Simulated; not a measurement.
# Energy ranking of TiIn4 structures

Theory: DFT PBE, scalar-relativistic, plane waves, PAW. Settings: cutoff 420 eV, Γ-centred meshes spaced at most about 0.3 Å⁻¹, and about 0.25 Å⁻¹ or finer for metals (2π included), Gaussian smearing. Spin is collinear in cells that carry moments; the others ran without spin or lost their moments.

Formation energies are uncorrected and refer to the elements' standard structures at the same level.

Temperature and zero-point effects are left out. Only the structures computed here compete, so a lower one can exist. The magnetic state reached may not be the lowest.

Invented guesses were relaxed alike, and ends that match in structure, energy and magnetic state were merged. ΔE counts from the first row. Coordination counts all near atoms (those within 1.25 times the shortest distance at each site; a plus sign parts nearer from farther groups; a slash parts the counts of unlike sites). The ends were matched against large subsets of the Crystallography Open Database and the Materials Project, so a missing match doesn't prove that a structure is unreported.

```json
{"#": "1", "reached from": "Hg4Pt type (Im-3m)", "type and space group": "Im-3m (No. 229)", "atoms": "5", "Å³/atom": "27.9", "coordination": "Ti 8, In 2+6", "ΔE (meV/atom)": "0", "gap on mesh (eV)": "0.00", "moments": "none", "in databases": "no match"}
{"#": "2", "reached from": "random cell", "type and space group": "I4/mmm (No. 139)", "atoms": "5", "Å³/atom": "25.2", "coordination": "Ti 10, In 10", "ΔE (meV/atom)": "13", "gap on mesh (eV)": "0.00", "moments": "none", "in databases": "no match"}
{"#": "3", "reached from": "random cell", "type and space group": "P6/mmm (No. 191)", "atoms": "5", "Å³/atom": "26.4", "coordination": "Ti 12, In 3+5", "ΔE (meV/atom)": "211", "gap on mesh (eV)": "0.00", "moments": "parallel, 1.1 μB", "in databases": "no match"}
{"#": "4", "reached from": "random cell", "type and space group": "Pm-3m (No. 221)", "atoms": "5", "Å³/atom": "32.2", "coordination": "Ti 6, In 2/12+8", "ΔE (meV/atom)": "352", "gap on mesh (eV)": "0.00", "moments": "parallel, 1.0 μB", "in databases": "no match"}
```

The lowest: Space group Im-3m (No. 229), cubic, a = 6.536 Å. Ti is surrounded by 8 In at 2.83 Å; In has 2 Ti at 2.83 Å and 6 In at 3.27 Å. Its energy over the elements is +0.04 eV/atom. It can't be a ground state, since the elements alone are lower. An observed structure of this formula, if there is one, may be missing.

```cif
data_structure
_symmetry_space_group_name_H-M 'Im-3m'
_symmetry_Int_Tables_number 229
_cell_length_a 6.5361
_cell_length_b 6.5361
_cell_length_c 6.5361
_cell_angle_alpha 90.000
_cell_angle_beta 90.000
_cell_angle_gamma 90.000
_cell_volume 279.22
loop_
_atom_site_label
_atom_site_type_symbol
_atom_site_symmetry_multiplicity
_atom_site_Wyckoff_symbol
_atom_site_fract_x
_atom_site_fract_y
_atom_site_fract_z
_atom_site_occupancy
Ti1 Ti 2 a 0.00000 0.00000 0.00000 1
In1 In 8 c 0.25000 0.25000 0.25000 1
```

The second: Space group I4/mmm (No. 139), tetragonal, a = 9.123 Å, c = 3.029 Å. Ti is surrounded by 8 In at 2.94 Å and 2 Ti at 3.03 Å; around In lie 2 Ti at 2.94 Å, 2 In at 3.03 Å, 4 In at 3.26 Å and 2 In at 3.56 Å. Counting all near atoms, the first has Ti 8, In 2+6 and the second has Ti 10, In 10. Cells relaxed within their symmetry can be saddle points.

```cif
data_structure
_symmetry_space_group_name_H-M 'I4/mmm'
_symmetry_Int_Tables_number 139
_cell_length_a 9.1232
_cell_length_b 9.1232
_cell_length_c 3.0290
_cell_angle_alpha 90.000
_cell_angle_beta 90.000
_cell_angle_gamma 90.000
_cell_volume 252.11
loop_
_atom_site_label
_atom_site_type_symbol
_atom_site_symmetry_multiplicity
_atom_site_Wyckoff_symbol
_atom_site_fract_x
_atom_site_fract_y
_atom_site_fract_z
_atom_site_occupancy
Ti1 Ti 2 b 0.00000 0.00000 0.50000 1
In1 In 8 i 0.22391 0.50000 0.50000 1
```

Some candidate types were left out of the draw beforehand, so a known form may be missing.
